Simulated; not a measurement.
Runs of the program on NaCrO2. It takes space group R-3m (No. 166, trigonal). The conventional cell has a = 2.998 Å, b = 2.998 Å, c = 16.326 Å, α = 90.00°, β = 90.00°, γ = 120.00°. Na (site symmetry -3m) is surrounded by 6 O at 2.38 Å. Around Cr (site symmetry -3m) lie 6 O at 2.04 Å. O (site symmetry 3m) has 3 Cr at 2.04 Å as nearest neighbours. The cell was built by a generator and isn't the measured one.

| task | level | cell | k mesh | target pressure (GPa) | gap on the mesh (eV) | pressure (GPa) | moment (μB) |
| --- | --- | --- | --- | --- | --- | --- | --- |
| relaxation of cell and atoms | PBEsol | relaxed to 5 GPa | 7 × 7 × 7 | 5 | 1.14 | 5.0 | 3.00 |
| single point | PBE | as given | 10 × 10 × 10 | - | (a) | (b) | 3.00 |
| relaxation of cell and atoms | PBEsol | relaxed to 20 GPa | 7 × 7 × 7 | 20 | 0.86 | 20.0 | 3.00 |
| relaxation of cell and atoms | PBEsol | relaxed to 10 GPa | 7 × 7 × 7 | 10 | 1.05 | 10.0 | 3.00 |

Alike in all rows: potentials or basis built-in PAW; spin collinear, ferromagnetic start; cutoff (eV) 420; smearing fermi-dirac 0.05 eV.

Estimate the missing entries.

(a) 1.38; (b) -2.0.

Caveats: a cell with one magnetic atom can't hold antiferromagnetic order, which such compounds often take; odd divisions of the mesh miss points on the zone boundary, where band edges often lie, so the gap on the mesh can be too wide (some runs); the plane-wave basis is chosen anew once the cell has moved, so the energies of steps on either side of that aren't comparable (some runs); the PAW data sets come from PBE, with cores solved anew for the run's functional, which leaves a small shift of forces and pressure (some runs).

A k mesh can miss the band edges.

Wall time of the runs with 4 atoms in the input: PBE single point, 8.5 s; PBEsol cell relaxation (3 runs), 19 to 21 s each. They ran on 2 threads of Arm Neoverse V2. Launch command of the longest: `dft run input.yaml --threads 2 --pin off --max-ram 5632MiB --backend cpu --events-out ev --progress --plain --runs-dir out`. Each time covers all that its run computed. The hosts were shared with other jobs. The program was a development build.
